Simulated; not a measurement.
Theory: DFT PBE, scalar-relativistic, plane waves, PAW. Settings: cutoff 420 eV, Γ-centred meshes spaced at most about 0.3 Å⁻¹, and about 0.25 Å⁻¹ or finer for metals (2π included), Gaussian smearing. No spin polarisation in the final relaxations.

Temperature and zero-point effects are left out.

Two forms of Ti3C2 were relaxed alike.

1.

```
CELL_PARAMETERS angstrom
5.19333 0.00000 0.00000
-2.59666 4.49756 0.00000
0.00000 0.00000 2.72033
ATOMIC_POSITIONS crystal
Ti 0.50000 0.50000 0.50000
Ti 0.50000 0.00000 0.50000
Ti 0.00000 0.50000 0.50000
C 0.00000 0.00000 0.00000
C 0.00000 0.00000 0.50000
```

2.

```
CELL_PARAMETERS angstrom
3.46951 0.00000 0.00000
-1.73475 3.00468 0.00000
0.00000 0.00000 5.91259
ATOMIC_POSITIONS crystal
Ti 0.00000 0.00000 0.69919
Ti 0.00000 0.00000 0.30081
Ti 0.66667 0.33333 0.00000
C 0.66667 0.33333 0.50000
C 0.33333 0.66667 0.00000
```

Question: Which form is favoured at zero pressure, and by what margin per atom?

Answer: Cell 2 is lower, by 0.73 eV/atom. Cell 1 has space group P6/mmm (No. 191), 12.7 Å³/atom and no gap on its mesh; cell 2 has space group P-6m2 (No. 187), 12.3 Å³/atom and no gap. Counting C atoms around Ti (those within 1.25 times the shortest such distance or 1.15 times the sum of covalent radii; a plus sign parts nearer from farther groups; a slash parts the counts of unlike sites), cell 1 has Ti 2+4 and cell 2 has Ti 3/3+3. Cell 1 holds C–C chains (shortest 1.36 Å); in cell 2 the shortest C–C distance is 3.47 Å. The denser one is the lower, and pressure would at first widen the difference. Even the lower one lies +0.18 eV/atom against the reference forms of the elements (uncorrected), so neither is stable at this level. In cell 1, Ti has 2 C at 2.60 Å, 6 Ti at 2.60–2.72 Å and 4 C at 2.93 Å; around C on its first site lie 2 C at 1.36 Å, 2 C at 2.72 Å and 12 Ti at 2.93 Å; around C on its second site lie 2 C at 1.36 Å and 6 Ti at 2.60 Å. In cell 2, Ti on a site of symmetry 3m has 3 C at 2.32 Å, 1 Ti at 2.36 Å, 3 C at 2.68 Å and 3 Ti at 2.68 Å; Ti on a site of symmetry -6m2 has 3 C at 2.00 Å and 6 Ti at 2.68 Å; around C on its first site lie 6 Ti at 2.32 Å; 1 more site not described. Both come from invented guesses. A third cell relaxed alike, in P-3m1, lies 0.92 eV/atom below the lower of the two.

Cells relaxed within their symmetry can be saddle points.

The preference for cell 2 fits the chemistry of titanium carbides, in which strong Ti 3d–C 2p bonding favours separate carbon atoms enclosed by metal. In cell 1 carbon bonds mainly to itself: 1.36 Å is close to a C=C double bond, while even the nearest Ti–C contacts, at 2.60 Å, are too long for strong bonding. The carbon chains therefore probably fail to repay the Ti–C bonding they displace.

Cell 2 avoids this but is itself strained. Its Ti–Ti contact of 2.36 Å is far shorter than in titanium metal, and its Ti–C contacts are either compressed, at 2.00 Å, or stretched, at 2.32 Å and beyond. This suggests why it still lies above the elements, although titanium carbides are known to form exothermically. The much lower P-3m1 cell places the same composition below the elements, so the fault lies in the two arrangements and not in the stoichiometry. Whether that cell would resist separation into TiC and titanium remains untested.

Timing: 3 of the runs behind this (PBE cell relaxation; inputs of 5 atoms) took 44 to 68 s of wall time each, on one thread of Intel Xeon Platinum 8259CL (Skylake/Cascade Lake). Launch command: `dft run input.yaml --threads 1 --pin off --max-ram 2560MiB --backend cpu --events-out ev --progress --plain --runs-dir out`. The hosts were shared with other jobs. The program was a development build.
